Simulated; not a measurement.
# Conductance against length: (GeH2)2 chain bound directly to the metal, between Au (111) faces with adatoms, and longer members, part 5 of 6

Wanted: G and thermopower along the series, and a fit against length.

DFT PBE, plane waves, PAW; relaxation of a junction, electrodes held but for their tips (the session's first sound run).

So far, transmission at the energy nearest the Fermi level, one spin: step 3 (transmission, 80 atoms, units 2) 0.590; step 6 (transmission, 83 atoms, units 3) 0.519; step 9 (transmission between the leads, 86 atoms, units 4) 0.319.

**11. Relaxing the junction, 89 atoms, units 5**

This step: DFT PBE, plane waves, PAW; relaxation of a junction, electrodes held but for their tips.

System of this step: (GeH2)5 chain bound directly to the metal, between Au (111) faces with adatoms. The cell holds 89 atoms: 74 Au, 5 Ge and 10 H. Cell: a = 8.825 Å, b = 8.825 Å, c = 33.119 Å, α = 90.0°, β = 90.0°, γ = 60.0°. Electrodes: Au (111) 3x3 face with an adatom; the apex atoms were set 11.839 Å apart; the free molecule is [GeH3][GeH2][GeH2][GeH2][GeH3]. Regions: lower lead, 37 atoms (37 Au); bridge, 15 atoms (5 Ge and 10 H); upper lead, 37 atoms (37 Au). The structure is stacked along c, and the current runs across the ab planes.

The bridge and the electrodes' tips relax, while 72 atoms stay at the lead's spacing, so that the ends still repeat as a lead.

Input file input.yaml:

```yaml
crystal:
  lattice:
    - [8.8246926292, 0.0, 0.0]
    - [4.4123463146, 7.6424079975, 0.0]
    - [0.0, 0.0, 33.1190349031]
  atoms:
    - { symbol: Au, position: [0.722222222, 0.722222222, 0.0] }
    - { symbol: Au, position: [0.722222222, 0.055555556, 0.0] }
    - { symbol: Au, position: [0.722222222, 0.388888889, 0.0] }
    - { symbol: Au, position: [0.055555556, 0.722222222, 0.0] }
    - { symbol: Au, position: [0.055555556, 0.055555556, 0.0] }
    - { symbol: Au, position: [0.055555556, 0.388888889, 0.0] }
    - { symbol: Au, position: [0.388888889, 0.722222222, 0.0] }
    - { symbol: Au, position: [0.388888889, 0.055555556, 0.0] }
    - { symbol: Au, position: [0.388888889, 0.388888889, 0.0] }
    - { symbol: Au, position: [0.833333333, 0.833333333, 0.072519538] }
    - { symbol: Au, position: [0.833333333, 0.166666667, 0.072519538] }
    - { symbol: Au, position: [0.833333333, 0.5, 0.072519538] }
    - { symbol: Au, position: [0.166666667, 0.833333333, 0.072519538] }
    - { symbol: Au, position: [0.166666667, 0.166666667, 0.072519538] }
    - { symbol: Au, position: [0.166666667, 0.5, 0.072519538] }
    - { symbol: Au, position: [0.5, 0.833333333, 0.072519538] }
    - { symbol: Au, position: [0.5, 0.166666667, 0.072519538] }
    - { symbol: Au, position: [0.5, 0.5, 0.072519538] }
    - { symbol: Au, position: [0.944444444, 0.944444444, 0.145039077] }
    - { symbol: Au, position: [0.944444444, 0.277777778, 0.145039077] }
    - { symbol: Au, position: [0.944444444, 0.611111111, 0.145039077] }
    - { symbol: Au, position: [0.277777778, 0.944444444, 0.145039077] }
    - { symbol: Au, position: [0.277777778, 0.277777778, 0.145039077] }
    - { symbol: Au, position: [0.277777778, 0.611111111, 0.145039077] }
    - { symbol: Au, position: [0.611111111, 0.944444444, 0.145039077] }
    - { symbol: Au, position: [0.611111111, 0.277777778, 0.145039077] }
    - { symbol: Au, position: [0.611111111, 0.611111111, 0.145039077] }
    - { symbol: Au, position: [0.055555556, 0.055555556, 0.217558615] }
    - { symbol: Au, position: [0.055555556, 0.388888889, 0.217558615] }
    - { symbol: Au, position: [0.055555556, 0.722222222, 0.217558615] }
    - { symbol: Au, position: [0.388888889, 0.055555556, 0.217558615] }
    - { symbol: Au, position: [0.388888889, 0.388888889, 0.217558615] }
    - { symbol: Au, position: [0.388888889, 0.722222222, 0.217558615] }
    - { symbol: Au, position: [0.722222222, 0.055555556, 0.217558615] }
    - { symbol: Au, position: [0.722222222, 0.388888889, 0.217558615] }
    - { symbol: Au, position: [0.722222222, 0.722222222, 0.217558615] }
    - { symbol: Au, position: [0.5, 0.5, 0.285001785] }
    - { symbol: Ge, position: [0.339072858, 0.499999725, 0.346036458] }
    - { symbol: Ge, position: [0.496275846, 0.500000896, 0.404894405] }
    - { symbol: Ge, position: [0.339178775, 0.500000957, 0.463740214] }
    - { symbol: Ge, position: [0.496276564, 0.499999639, 0.522586017] }
    - { symbol: Ge, position: [0.339072836, 0.500000018, 0.58144398] }
    - { symbol: H, position: [0.320465593, 0.33440601, 0.34627949] }
    - { symbol: H, position: [0.154871091, 0.66559243, 0.346279361] }
    - { symbol: H, position: [0.514557617, 0.66577553, 0.404979484] }
    - { symbol: H, position: [0.680332787, 0.334227086, 0.404979661] }
    - { symbol: H, position: [0.320867941, 0.334249496, 0.463740083] }
    - { symbol: H, position: [0.155116935, 0.665753348, 0.463740312] }
    - { symbol: H, position: [0.68033282, 0.334224792, 0.522500803] }
    - { symbol: H, position: [0.51455988, 0.665773337, 0.522500959] }
    - { symbol: H, position: [0.320464473, 0.334406883, 0.581201053] }
    - { symbol: H, position: [0.154871505, 0.665593312, 0.581200992] }
    - { symbol: Au, position: [0.5, 0.5, 0.642478676] }
    - { symbol: Au, position: [0.277777778, 0.277777778, 0.709921847] }
    - { symbol: Au, position: [0.277777778, 0.611111111, 0.709921847] }
    - { symbol: Au, position: [0.277777778, 0.944444444, 0.709921847] }
    - { symbol: Au, position: [0.611111111, 0.277777778, 0.709921847] }
    - { symbol: Au, position: [0.611111111, 0.611111111, 0.709921847] }
    - { symbol: Au, position: [0.611111111, 0.944444444, 0.709921847] }
    - { symbol: Au, position: [0.944444444, 0.277777778, 0.709921847] }
    - { symbol: Au, position: [0.944444444, 0.611111111, 0.709921847] }
    - { symbol: Au, position: [0.944444444, 0.944444444, 0.709921847] }
    - { symbol: Au, position: [0.388888889, 0.388888889, 0.782441385] }
    - { symbol: Au, position: [0.388888889, 0.722222222, 0.782441385] }
    - { symbol: Au, position: [0.388888889, 0.055555556, 0.782441385] }
    - { symbol: Au, position: [0.722222222, 0.388888889, 0.782441385] }
    - { symbol: Au, position: [0.722222222, 0.722222222, 0.782441385] }
    - { symbol: Au, position: [0.722222222, 0.055555556, 0.782441385] }
    - { symbol: Au, position: [0.055555556, 0.388888889, 0.782441385] }
    - { symbol: Au, position: [0.055555556, 0.722222222, 0.782441385] }
    - { symbol: Au, position: [0.055555556, 0.055555556, 0.782441385] }
    - { symbol: Au, position: [0.5, 0.5, 0.854960923] }
    - { symbol: Au, position: [0.5, 0.833333333, 0.854960923] }
    - { symbol: Au, position: [0.5, 0.166666667, 0.854960923] }
    - { symbol: Au, position: [0.833333333, 0.5, 0.854960923] }
    - { symbol: Au, position: [0.833333333, 0.833333333, 0.854960923] }
    - { symbol: Au, position: [0.833333333, 0.166666667, 0.854960923] }
    - { symbol: Au, position: [0.166666667, 0.5, 0.854960923] }
    - { symbol: Au, position: [0.166666667, 0.833333333, 0.854960923] }
    - { symbol: Au, position: [0.166666667, 0.166666667, 0.854960923] }
    - { symbol: Au, position: [0.611111111, 0.611111111, 0.927480462] }
    - { symbol: Au, position: [0.611111111, 0.944444444, 0.927480462] }
    - { symbol: Au, position: [0.611111111, 0.277777778, 0.927480462] }
    - { symbol: Au, position: [0.944444444, 0.611111111, 0.927480462] }
    - { symbol: Au, position: [0.944444444, 0.944444444, 0.927480462] }
    - { symbol: Au, position: [0.944444444, 0.277777778, 0.927480462] }
    - { symbol: Au, position: [0.277777778, 0.611111111, 0.927480462] }
    - { symbol: Au, position: [0.277777778, 0.944444444, 0.927480462] }
    - { symbol: Au, position: [0.277777778, 0.277777778, 0.927480462] }
kpoints:
  mp_grid: { grid: [2, 2, 1] }
scf:
  occupations: { method: fermi_dirac, width: 0.1 }
hamiltonian:
  xc: pbe
relax:
  constraints:
    - { sites: [0, 1, 2, 3, 4, 5, 6, 7, 8, 9, 10, 11, 12, 13, 14, 15, 16, 17, 18, 19, 20, 21, 22, 23, 24, 25, 26, 27, 28, 29, 30, 31, 32, 33, 34, 35, 53, 54, 55, 56, 57, 58, 59, 60, 61, 62, 63, 64, 65, 66, 67, 68, 69, 70, 71, 72, 73, 74, 75, 76, 77, 78, 79, 80, 81, 82, 83, 84, 85, 86, 87, 88] }
  f_tol: 0.05
  max_steps: 35
```

Started as:

```sh
$ dft run input.yaml --threads 16 --pin off --max-ram 61440MiB --backend cuda --events-out ev --progress --plain --runs-dir out --max-vram 78GiB
```

Numbers of over 12 decimals in the logs are rounded to 6 here.

The program printed:

```text
[...]
SCF 1 converged in 6 iterations: F = -994673.598769 eV  dr2 = 5.94e-5
[...]
relax step   1: F+E_penalty+E_count = -994673.59876905 eV  Δ(F+E_penalty+E_count) = +0.000e0 eV  max|allowed force component| = 5.576e-1 eV/Å  Δτ_max = 0.0000 Å  (6 SCF iters, dr2 threshold 6.25e-5 eV, accepted)
[...]
- { symbol: H, position: [0.686688, 0.336828, 0.523291] }
    - { symbol: H, position: [0.523593, 0.663006, 0.523283] }
    - { symbol: H, position: [0.317449, 0.336713, 0.582439] }
    - { symbol: H, position: [0.154267, 0.662720, 0.582322] }
    - { symbol: Au, position: [0.496180, 0.502891, 0.643271] }
    - { symbol: Au, position: [0.277777778, 0.277778, 0.709922] }
[...]
- { symbol: Au, position: [0.944444, 0.277778, 0.927480] }
    - { symbol: Au, position: [0.277778, 0.611111111, 0.927480] }
    - { symbol: Au, position: [0.277778, 0.944444, 0.927480] }
    - { symbol: Au, position: [0.277777778, 0.277778, 0.927480] }
[key lines of the parts left out:]
SCF converged after 7 iterations
```

It took 6.5 s on 1 × NVIDIA GB200 with 16 threads of Arm Neoverse V2, shared host; peak memory 1.8 GiB.

Step by step:

| step | energy less that of the first step (eV) | largest force component (eV/Å) |
| --- | --- | --- |
| 1 | 0.0000 | 0.5576 |
| 2 | -0.0627 | 0.1333 |
| 3 | -0.0726 | 0.0403 |

The atoms that moved most (Å):

| atom | dx | dy | dz | length |
| --- | --- | --- | --- | --- |
| H46 | 0.068 | 0.021 | -0.026 | 0.075 |
| H50 | 0.068 | -0.021 | 0.026 | 0.075 |
| H49 | 0.068 | 0.020 | 0.026 | 0.075 |
| H45 | 0.068 | -0.020 | -0.026 | 0.075 |
| Ge41 | 0.050 | -0.001 | 0.044 | 0.067 |
| Ge39 | 0.050 | 0.001 | -0.044 | 0.067 |
| Ge42 | 0.006 | -0.002 | 0.059 | 0.059 |
| Ge38 | 0.006 | 0.002 | -0.059 | 0.059 |

The largest force component on a free atom ends at 0.040 eV/Å, under the limit of 0.05. The apex atoms end 11.89 Å apart, and their nearest bridge atoms lie at 2.43 Å (Au–Ge) and 2.43 Å (Au–Ge).

**12. The open system, 89 atoms, units 5**

This step: DFT PBE, plane waves, PAW; transmission of a junction between electrodes.

The transmission is computed for this geometry in the same way.

Input file input.yaml:

```yaml
crystal:
  lattice:
    - [8.8246926292, 0.0, 0.0]
    - [4.4123463146, 7.6424079975, 0.0]
    - [0.0, 0.0, 33.1190349031]
  atoms:
    - { symbol: Au, position: [0.722222222, 0.722222222, -2.3e-09] }
    - { symbol: Au, position: [0.722222222, 0.055555556, -2.3e-09] }
    - { symbol: Au, position: [0.722222222, 0.388888889, -2.3e-09] }
    - { symbol: Au, position: [0.055555556, 0.722222222, -2.3e-09] }
    - { symbol: Au, position: [0.0555555555, 0.055555556, -2.3e-09] }
    - { symbol: Au, position: [0.0555555555, 0.388888889, -2.3e-09] }
    - { symbol: Au, position: [0.388888889, 0.722222222, -2.3e-09] }
    - { symbol: Au, position: [0.3888888885, 0.055555556, -2.3e-09] }
    - { symbol: Au, position: [0.388888889, 0.388888889, -2.3e-09] }
    - { symbol: Au, position: [0.8333333335, 0.833333333, 0.0725195362] }
    - { symbol: Au, position: [0.833333333, 0.166666667, 0.0725195362] }
    - { symbol: Au, position: [0.833333333, 0.5, 0.0725195362] }
    - { symbol: Au, position: [0.166666667, 0.833333333, 0.0725195362] }
    - { symbol: Au, position: [0.1666666665, 0.166666667, 0.0725195362] }
    - { symbol: Au, position: [0.166666667, 0.5, 0.0725195362] }
    - { symbol: Au, position: [0.5, 0.833333333, 0.0725195362] }
    - { symbol: Au, position: [0.5, 0.166666667, 0.0725195362] }
    - { symbol: Au, position: [0.5, 0.5, 0.0725195362] }
    - { symbol: Au, position: [0.9444444445, 0.944444444, 0.1450390747] }
    - { symbol: Au, position: [0.944444444, 0.277777778, 0.1450390747] }
    - { symbol: Au, position: [0.9444444445, 0.611111111, 0.1450390747] }
    - { symbol: Au, position: [0.277777778, 0.944444444, 0.1450390747] }
    - { symbol: Au, position: [0.277777778, 0.277777778, 0.1450390747] }
    - { symbol: Au, position: [0.277777778, 0.611111111, 0.1450390747] }
    - { symbol: Au, position: [0.6111111115, 0.944444444, 0.1450390747] }
    - { symbol: Au, position: [0.611111111, 0.277777778, 0.1450390747] }
    - { symbol: Au, position: [0.611111111, 0.611111111, 0.1450390747] }
    - { symbol: Au, position: [0.0555555555, 0.055555556, 0.2175586127] }
    - { symbol: Au, position: [0.0555555555, 0.388888889, 0.2175586127] }
    - { symbol: Au, position: [0.055555556, 0.722222222, 0.2175586127] }
    - { symbol: Au, position: [0.3888888885, 0.055555556, 0.2175586127] }
    - { symbol: Au, position: [0.388888889, 0.388888889, 0.2175586127] }
    - { symbol: Au, position: [0.388888889, 0.722222222, 0.2175586127] }
    - { symbol: Au, position: [0.722222222, 0.055555556, 0.2175586127] }
    - { symbol: Au, position: [0.722222222, 0.388888889, 0.2175586127] }
    - { symbol: Au, position: [0.722222222, 0.722222222, 0.2175586127] }
    - { symbol: Au, position: [0.4990702888, 0.4971093817, 0.2842095083] }
    - { symbol: Ge, position: [0.3396460551, 0.500206715, 0.3442555156] }
    - { symbol: Ge, position: [0.5019407798, 0.5000857705, 0.4035663827] }
    - { symbol: Ge, position: [0.342375025, 0.5, 0.4637402287] }
    - { symbol: Ge, position: [0.5020265502, 0.4999142295, 0.5239140747] }
    - { symbol: Ge, position: [0.3398527701, 0.499793285, 0.5832249418] }
    - { symbol: H, position: [0.3169870648, 0.337280011, 0.3451585564] }
    - { symbol: H, position: [0.1541622504, 0.6632869721, 0.3450410203] }
    - { symbol: H, position: [0.5235158812, 0.6631722057, 0.4041893373] }
    - { symbol: H, position: [0.6865990682, 0.336993553, 0.4041969858] }
    - { symbol: H, position: [0.3199978855, 0.3372550678, 0.4637437853] }
    - { symbol: H, position: [0.1572529534, 0.6627449322, 0.4637366721] }
    - { symbol: H, position: [0.6866880869, 0.3368277943, 0.5232911202] }
    - { symbol: H, position: [0.5235926212, 0.663006447, 0.5232834716] }
    - { symbol: H, position: [0.3174492226, 0.3367130279, 0.5824394371] }
    - { symbol: H, position: [0.1542670758, 0.662719989, 0.582321901] }
    - { symbol: Au, position: [0.4961796705, 0.5028906183, 0.6432709491] }
    - { symbol: Au, position: [0.277777778, 0.277777778, 0.7099218447] }
    - { symbol: Au, position: [0.277777778, 0.611111111, 0.7099218447] }
    - { symbol: Au, position: [0.277777778, 0.944444444, 0.7099218447] }
    - { symbol: Au, position: [0.611111111, 0.277777778, 0.7099218447] }
    - { symbol: Au, position: [0.611111111, 0.611111111, 0.7099218447] }
    - { symbol: Au, position: [0.6111111115, 0.944444444, 0.7099218447] }
    - { symbol: Au, position: [0.944444444, 0.277777778, 0.7099218447] }
    - { symbol: Au, position: [0.9444444445, 0.611111111, 0.7099218447] }
    - { symbol: Au, position: [0.9444444445, 0.944444444, 0.7099218447] }
    - { symbol: Au, position: [0.388888889, 0.388888889, 0.7824413827] }
    - { symbol: Au, position: [0.388888889, 0.722222222, 0.7824413827] }
    - { symbol: Au, position: [0.3888888885, 0.055555556, 0.7824413827] }
    - { symbol: Au, position: [0.722222222, 0.388888889, 0.7824413827] }
    - { symbol: Au, position: [0.722222222, 0.722222222, 0.7824413827] }
    - { symbol: Au, position: [0.722222222, 0.055555556, 0.7824413827] }
    - { symbol: Au, position: [0.0555555555, 0.388888889, 0.7824413827] }
    - { symbol: Au, position: [0.055555556, 0.722222222, 0.7824413827] }
    - { symbol: Au, position: [0.0555555555, 0.055555556, 0.7824413827] }
    - { symbol: Au, position: [0.5, 0.5, 0.8549609212] }
    - { symbol: Au, position: [0.5, 0.833333333, 0.8549609212] }
    - { symbol: Au, position: [0.5, 0.166666667, 0.8549609212] }
    - { symbol: Au, position: [0.833333333, 0.5, 0.8549609212] }
    - { symbol: Au, position: [0.8333333335, 0.833333333, 0.8549609212] }
    - { symbol: Au, position: [0.833333333, 0.166666667, 0.8549609212] }
    - { symbol: Au, position: [0.166666667, 0.5, 0.8549609212] }
    - { symbol: Au, position: [0.166666667, 0.833333333, 0.8549609212] }
    - { symbol: Au, position: [0.1666666665, 0.166666667, 0.8549609212] }
    - { symbol: Au, position: [0.611111111, 0.611111111, 0.9274804597] }
    - { symbol: Au, position: [0.6111111115, 0.944444444, 0.9274804597] }
    - { symbol: Au, position: [0.611111111, 0.277777778, 0.9274804597] }
    - { symbol: Au, position: [0.9444444445, 0.611111111, 0.9274804597] }
    - { symbol: Au, position: [0.9444444445, 0.944444444, 0.9274804597] }
    - { symbol: Au, position: [0.944444444, 0.277777778, 0.9274804597] }
    - { symbol: Au, position: [0.277777778, 0.611111111, 0.9274804597] }
    - { symbol: Au, position: [0.277777778, 0.944444444, 0.9274804597] }
    - { symbol: Au, position: [0.277777778, 0.277777778, 0.9274804597] }
kpoints:
  mp_grid: { grid: [4, 4, 1] }
scf:
  occupations: { method: fermi_dirac, width: 0.1 }
hamiltonian:
  xc: pbe
output:
  transmission: { leads: [[80, 0]], e_range: [-0.7, 0.7], de: 0.035, kmesh: [4, 4] }
  dos: { projected: true, e_range: [-5, 4] }
  write_potential: true
  write_density: true
  volumetric_format: npy
```

The program printed:

```text
[...]
Crystal: 89 atoms, lattice volume = 2233.611 Å³
Basis set: ecut = 420 eV, 43689 PW (Γ)
Bands: 892, of which v1, the nominal top of the filled ones, is band 743 counted from 1 (742 counted from 0)
Symmetry: 2 space group operations
[...]
k-points: 7 of 16 (time reversal used)
[...]
transmission: 500 of 500 steps passed
[...]
SCF converged after 8 iterations
[...]
--- Transmission ---
  basis      : 595 plane waves across, 50 finite elements along
  points     : 10, standing for a mesh of 4 x 4
  on the GPU : 10 of these points
[...]
filled         : 0.8 meV over the level at which it is neutral
    channels       : 7.687500e0 a spin
[...]
junction   : crystal 0 to crystal 0, -0.50 to 30.21 Å
    transmission   : 2.509522e-1 a spin
[...]
resistance     : 3.2922e-2 Ω µm² beyond half of each lead's own
```

Wall time 3.9 min (1 × NVIDIA GB200 with 16 threads); peak memory 17 GiB.

[end of part 5 of 6]

[Logs are printed without paths, hosts, clocks, repeated set-up lines and the standing remarks that a program may print on its own settings, such as how far it seeks lower states.]

[Hosts, paths, dates, database ids (printed as entryN), source tags and the programs' standing remarks are cut or masked in the printed files.]
